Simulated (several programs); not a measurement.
# SnS2 (3R-MoS2 type) from semi-empirical methods to plane-wave DFT

SnS2 (3R-MoS2 type), relaxed with r2SCAN+rVV10 in the unnamed code, was computed with several methods. Space group R3m (No. 160), trigonal; conventional cell a = 3.579 Å, c = 18.243 Å, 22.49 Å³ an atom. Sn is surrounded by 6 S at 2.61 Å; S is surrounded by 3 Sn at 2.61 Å. Note: simulated data, non-magnetic, for a generated structure that need not be the stable one.

```
Sn S
1.0
     1.78954    1.03319    6.08114
    -1.78954    1.03319    6.08114
     0.00000   -2.06638    6.08114
Sn S
1 2
Direct
  0.00000 0.00000 0.00000
  0.42113 0.42113 0.42113
  0.24553 0.24553 0.24553
```

Gaps and times are for a single point on this cell; volume and bulk modulus come from each method's own relaxation or energy curve at fixed shape, which is too stiff where a cell has free coordinates or axes. Times are rough, from shared hosts (Arm Neoverse V1; Intel Xeon Platinum 8488C). A double dagger marks a value from a curve with shape and coordinates held. A star marks a curve whose lowest point is an end point. PM6 (MOPAC), PM7 (MOPAC), GFN1-xTB (tblite) treat a cluster of cells at its zone centre, which samples few k points: where these miss a band edge, the gap comes out too large for that reason alone. Gaps from k meshes are read at a limited set of points (mesh, symmetry points, PBE's band edges), so each method's own least gap may be somewhat smaller. xTB and the PM methods were fitted mostly to molecules, and can miss a solid's gap by electronvolts. Minimal bases can be far off for gaps. Times of the plane-wave ladder aren't listed, since it ran on unlike processors and cards. Curves at held shape can't give the bulk modulus of a layered or molecular crystal, so none is listed. GLLB-SC's gap includes the derivative discontinuity. G0W0 is at finite bands, cutoff and mesh. d marks a direct gap, i an indirect one (no mark: not told apart), a dash a value that wasn't computed or didn't pass its checks.

```json
{"method": "light PBE (260 eV and a coarse mesh)", "kind": "light plane-wave", "gap (eV)": "0.51 i", "own volume (Å³/atom)": "–", "bulk modulus (GPa)": "–", "atoms computed": "3", "processor time": "1.7 s"}
{"method": "GFN1-xTB (tblite)", "kind": "tight binding", "gap (eV)": "0.81", "own volume (Å³/atom)": "20.18*‡", "bulk modulus (GPa)": "–", "atoms computed": "cluster", "processor time": "–"}
{"method": "PBE/single zeta (GPAW)", "kind": "small basis", "gap (eV)": "0.11 i", "own volume (Å³/atom)": "–", "bulk modulus (GPa)": "–", "atoms computed": "3", "processor time": "–"}
{"method": "PBE", "kind": "semilocal", "gap (eV)": "0.53 i", "own volume (Å³/atom)": "–", "bulk modulus (GPa)": "–", "atoms computed": "3", "processor time": "–"}
{"method": "PBE/SZV (CP2K)", "kind": "small basis", "gap (eV)": "0.53 i", "own volume (Å³/atom)": "24.42‡", "bulk modulus (GPa)": "–", "atoms computed": "3", "processor time": "–"}
{"method": "PM7 (MOPAC)", "kind": "semi-empirical", "gap (eV)": "6.16", "own volume (Å³/atom)": "–", "bulk modulus (GPa)": "–", "atoms computed": "cluster", "processor time": "–"}
{"method": "PM6 (MOPAC)", "kind": "semi-empirical", "gap (eV)": "5.33", "own volume (Å³/atom)": "–", "bulk modulus (GPa)": "–", "atoms computed": "cluster", "processor time": "–"}
{"method": "r2SCAN", "kind": "semilocal", "gap (eV)": "0.77 i", "own volume (Å³/atom)": "–", "bulk modulus (GPa)": "–", "atoms computed": "3", "processor time": "–"}
{"method": "PBE/DZVP (CP2K)", "kind": "small basis", "gap (eV)": "0.47 i", "own volume (Å³/atom)": "24.01‡", "bulk modulus (GPa)": "–", "atoms computed": "3", "processor time": "–"}
{"method": "GLLB-SC (GPAW)", "kind": "model potential", "gap (eV)": "1.25", "own volume (Å³/atom)": "–", "bulk modulus (GPa)": "–", "atoms computed": "3", "processor time": "–"}
{"method": "G0W0@r2SCAN (140 eV screening cutoff)", "kind": "many-body", "gap (eV)": "1.23", "own volume (Å³/atom)": "–", "bulk modulus (GPa)": "–", "atoms computed": "3", "processor time": "–"}
{"method": "G0W0@PBE (210 eV screening cutoff)", "kind": "many-body", "gap (eV)": "1.08", "own volume (Å³/atom)": "–", "bulk modulus (GPa)": "–", "atoms computed": "3", "processor time": "–"}
```

Against r2SCAN (0.77 eV) and with closed or daggered gaps left aside, the nearest gap at the points sampled is that of GFN1-xTB (tblite) (+0.04 eV) and the farthest that of PM7 (MOPAC) (+5.39 eV). r2SCAN is only a yardstick of convenience: semilocal gaps usually lie below measured ones, which GLLB-SC and hybrids aim to mend.

Runs without a result: GFN2-xTB (tblite) (single point).

No spin-orbit coupling is included; it can move band edges with weight on the heavy atoms by tenths of an eV.
